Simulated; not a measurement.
Input and steps of a relaxation of cell and atoms on Al3GaN4 in the borrowed Na3PSe4 type (No. 217) (PBEsol). The starting cell was estimated from covalent radii.

```yaml
crystal:
  lattice:
    - [-2.77198784, 2.77198784, 2.77198784]
    - [2.77198784, -2.77198784, 2.77198784]
    - [2.77198784, 2.77198784, -2.77198784]
  atoms:
    - { symbol: Al, position: [0.0, 0.5, 0.5] }
    - { symbol: Al, position: [0.5, 0.0, 0.5] }
    - { symbol: Al, position: [0.5, 0.5, 0.0] }
    - { symbol: Ga, position: [0.0, 0.0, 0.0] }
    - { symbol: "N", position: [0.35281839, 0.0, 0.0] }
    - { symbol: "N", position: [0.0, 0.35281839, 0.0] }
    - { symbol: "N", position: [0.0, 0.0, 0.35281839] }
    - { symbol: "N", position: [0.64718161, 0.64718161, 0.64718161] }
kpoints:
  mp_grid: { grid: [6, 6, 6] }
hamiltonian:
  xc: pbesol
scf:
  occupations: { method: fermi_dirac, width: 0.03 }
relax:
  f_tol: 0.01
  cell: {}
  max_steps: 120
```

The trajectory has 9 recorded frames, each with positions in Å and forces in eV/Å. Some frames, the last among them, repeat a geometry solved again on a basis re-selected at its cell; pressure is positive in compression.

Step 1: energy 0.0 meV/atom from step 1, largest force component 4.137 eV/Å, pressure +4.92 GPa
```xyz
8
Lattice="-2.7720 2.7720 2.7720 2.7720 -2.7720 2.7720 2.7720 2.7720 -2.7720" Properties=species:S:1:pos:R:3:forces:R:3 pbc="T T T"
Al    2.7720    0.0000    0.0000    0.0000    0.0000    0.0000
Al    0.0000    2.7720    0.0000    0.0000    0.0000    0.0000
Al    0.0000    0.0000    2.7720    0.0000    0.0000    0.0000
Ga    0.0000    0.0000    0.0000    0.0000    0.0000    0.0000
N    -0.9780    0.9780    0.9780   -4.1366    4.1366    4.1366
N     0.9780   -0.9780    0.9780    4.1366   -4.1366    4.1366
N     0.9780    0.9780   -0.9780    4.1366    4.1366   -4.1366
N     1.7940    1.7940    1.7940   -4.1366   -4.1366   -4.1366
```

Step 2: energy -385.5 meV/atom from step 1, largest force component 1.624 eV/Å, pressure +10.45 GPa
```xyz
8
Lattice="-2.6365 2.6365 2.6365 2.6365 -2.6365 2.6365 2.6365 2.6365 -2.6365" Properties=species:S:1:pos:R:3:forces:R:3 pbc="T T T"
Al    2.6365    0.0000    0.0000    0.0000    0.0000    0.0000
Al    0.0000    2.6365    0.0000    0.0000    0.0000    0.0000
Al    0.0000    0.0000    2.6365    0.0000    0.0000    0.0000
Ga    0.0000    0.0000    0.0000    0.0000    0.0000    0.0000
N    -1.0303    1.0303    1.0303   -1.6243    1.6243    1.6243
N     1.0303   -1.0303    1.0303    1.6243   -1.6243    1.6243
N     1.0303    1.0303   -1.0303    1.6243    1.6243   -1.6243
N     1.6062    1.6062    1.6062   -1.6243   -1.6243   -1.6243
```

Step 3: energy -438.3 meV/atom from step 1, largest force component 0.564 eV/Å, pressure +6.85 GPa
```xyz
8
Lattice="-2.6258 2.6258 2.6258 2.6258 -2.6258 2.6258 2.6258 2.6258 -2.6258" Properties=species:S:1:pos:R:3:forces:R:3 pbc="T T T"
Al    2.6258    0.0000    0.0000    0.0000    0.0000    0.0000
Al    0.0000    2.6258    0.0000    0.0000    0.0000    0.0000
Al    0.0000    0.0000    2.6258    0.0000    0.0000    0.0000
Ga    0.0000    0.0000    0.0000    0.0000    0.0000    0.0000
N    -1.0622    1.0622    1.0622   -0.5645    0.5645    0.5645
N     1.0622   -1.0622    1.0622    0.5645   -0.5645    0.5645
N     1.0622    1.0622   -1.0622    0.5645    0.5645   -0.5645
N     1.5636    1.5636    1.5636   -0.5645   -0.5645   -0.5645
```

Problem. How does the relaxation go on, and where does it end?

Solution.
Step 4: energy -448.3 meV/atom from step 1, largest force component 0.094 eV/Å, pressure -0.43 GPa
```xyz
8
Lattice="-2.6482 2.6482 2.6482 2.6482 -2.6482 2.6482 2.6482 2.6482 -2.6482" Properties=species:S:1:pos:R:3:forces:R:3 pbc="T T T"
Al    2.6482    0.0000    0.0000    0.0000    0.0000    0.0000
Al    0.0000    2.6482    0.0000    0.0000    0.0000    0.0000
Al    0.0000    0.0000    2.6482    0.0000    0.0000    0.0000
Ga    0.0000    0.0000    0.0000    0.0000    0.0000    0.0000
N    -1.0842    1.0842    1.0842   -0.0939    0.0939    0.0939
N     1.0842   -1.0842    1.0842    0.0939   -0.0939    0.0939
N     1.0842    1.0842   -1.0842    0.0939    0.0939   -0.0939
N     1.5640    1.5640    1.5640   -0.0939   -0.0939   -0.0939
```

Step 5: energy -448.8 meV/atom from step 1, largest force component 0.010 eV/Å, pressure +0.10 GPa
```xyz
8
Lattice="-2.6431 2.6431 2.6431 2.6431 -2.6431 2.6431 2.6431 2.6431 -2.6431" Properties=species:S:1:pos:R:3:forces:R:3 pbc="T T T"
Al    2.6431    0.0000    0.0000    0.0000    0.0000    0.0000
Al    0.0000    2.6431    0.0000    0.0000    0.0000    0.0000
Al    0.0000    0.0000    2.6431    0.0000    0.0000    0.0000
Ga    0.0000    0.0000    0.0000    0.0000    0.0000    0.0000
N    -1.0875    1.0875    1.0875    0.0095   -0.0095   -0.0095
N     1.0875   -1.0875    1.0875   -0.0095    0.0095   -0.0095
N     1.0875    1.0875   -1.0875   -0.0095   -0.0095    0.0095
N     1.5556    1.5556    1.5556    0.0095    0.0095    0.0095
```

Step 6: energy -448.8 meV/atom from step 1, largest force component 0.000 eV/Å, pressure 0.00 GPa
```xyz
8
Lattice="-2.6438 2.6438 2.6438 2.6438 -2.6438 2.6438 2.6438 2.6438 -2.6438" Properties=species:S:1:pos:R:3:forces:R:3 pbc="T T T"
Al    2.6438    0.0000    0.0000    0.0000    0.0000    0.0000
Al    0.0000    2.6438    0.0000    0.0000    0.0000    0.0000
Al    0.0000    0.0000    2.6438    0.0000    0.0000    0.0000
Ga    0.0000    0.0000    0.0000    0.0000    0.0000    0.0000
N    -1.0873    1.0873    1.0873    0.0000    0.0000    0.0000
N     1.0873   -1.0873    1.0873    0.0000    0.0000    0.0000
N     1.0873    1.0873   -1.0873    0.0000    0.0000    0.0000
N     1.5566    1.5566    1.5566    0.0000    0.0000    0.0000
```

Step 7: energy -446.5 meV/atom from step 1, largest force component 0.001 eV/Å, pressure -0.45 GPa
```xyz
8
Lattice="-2.6438 2.6438 2.6438 2.6438 -2.6438 2.6438 2.6438 2.6438 -2.6438" Properties=species:S:1:pos:R:3:forces:R:3 pbc="T T T"
Al    2.6438    0.0000    0.0000    0.0000    0.0000    0.0000
Al    0.0000    2.6438    0.0000    0.0000    0.0000    0.0000
Al    0.0000    0.0000    2.6438    0.0000    0.0000    0.0000
Ga    0.0000    0.0000    0.0000    0.0000    0.0000    0.0000
N    -1.0873    1.0873    1.0873    0.0005   -0.0005   -0.0005
N     1.0873   -1.0873    1.0873   -0.0005    0.0005   -0.0005
N     1.0873    1.0873   -1.0873   -0.0005   -0.0005    0.0005
N     1.5566    1.5566    1.5566    0.0005    0.0005    0.0005
```

Step 8: energy -446.6 meV/atom from step 1, largest force component 0.001 eV/Å, pressure -0.01 GPa
```xyz
8
Lattice="-2.6418 2.6418 2.6418 2.6418 -2.6418 2.6418 2.6418 2.6418 -2.6418" Properties=species:S:1:pos:R:3:forces:R:3 pbc="T T T"
Al    2.6418    0.0000    0.0000    0.0000    0.0000    0.0000
Al    0.0000    2.6418    0.0000    0.0000    0.0000    0.0000
Al    0.0000    0.0000    2.6418    0.0000    0.0000    0.0000
Ga    0.0000    0.0000    0.0000    0.0000    0.0000    0.0000
N    -1.0869    1.0869    1.0869    0.0008   -0.0008   -0.0008
N     1.0869   -1.0869    1.0869   -0.0008    0.0008   -0.0008
N     1.0869    1.0869   -1.0869   -0.0008   -0.0008    0.0008
N     1.5549    1.5549    1.5549    0.0008    0.0008    0.0008
```

Step 9: energy -446.5 meV/atom from step 1, largest force component 0.001 eV/Å, pressure -0.02 GPa
```xyz
8
Lattice="-2.6418 2.6418 2.6418 2.6418 -2.6418 2.6418 2.6418 2.6418 -2.6418" Properties=species:S:1:pos:R:3:forces:R:3 pbc="T T T"
Al    2.6418    0.0000    0.0000    0.0000    0.0000    0.0000
Al    0.0000    2.6418    0.0000    0.0000    0.0000    0.0000
Al    0.0000    0.0000    2.6418    0.0000    0.0000    0.0000
Ga    0.0000    0.0000    0.0000    0.0000    0.0000    0.0000
N    -1.0869    1.0869    1.0869    0.0009   -0.0009   -0.0009
N     1.0869   -1.0869    1.0869   -0.0009    0.0009   -0.0009
N     1.0869    1.0869   -1.0869   -0.0009   -0.0009    0.0009
N     1.5549    1.5549    1.5549    0.0009    0.0009    0.0009
```

The walk took 7 steps, besides SCFs solved again on a fresh basis, and changed the volume by -13.4 %. The last SCF, on a fresh basis, lies 447 meV an atom below the first. At the end: space group I-43m (No. 217), cubic; conventional cell a = 5.284 Å, 9.22 Å³ an atom. Around Al lie 8 N at 2.19–2.45 Å; around Ga lie 4 N at 1.88 Å; around N lie 1 Ga at 1.88 Å and 6 Al at 2.19–2.45 Å.

Command: `dft run input.yaml --threads 4 --pin off --max-ram 4608MiB --backend cpu --events-out ev --progress --plain --runs-dir out`.

Problem. It took 10 s on 4 threads of Arm Neoverse V1, on a shared host, load about 0.4 per core. What peak of host memory did it reach?

Solution. About 0.38 GiB.

The cell comes from a prototype generator: it can be a known phase or a hypothetical one. Spin polarisation is off.
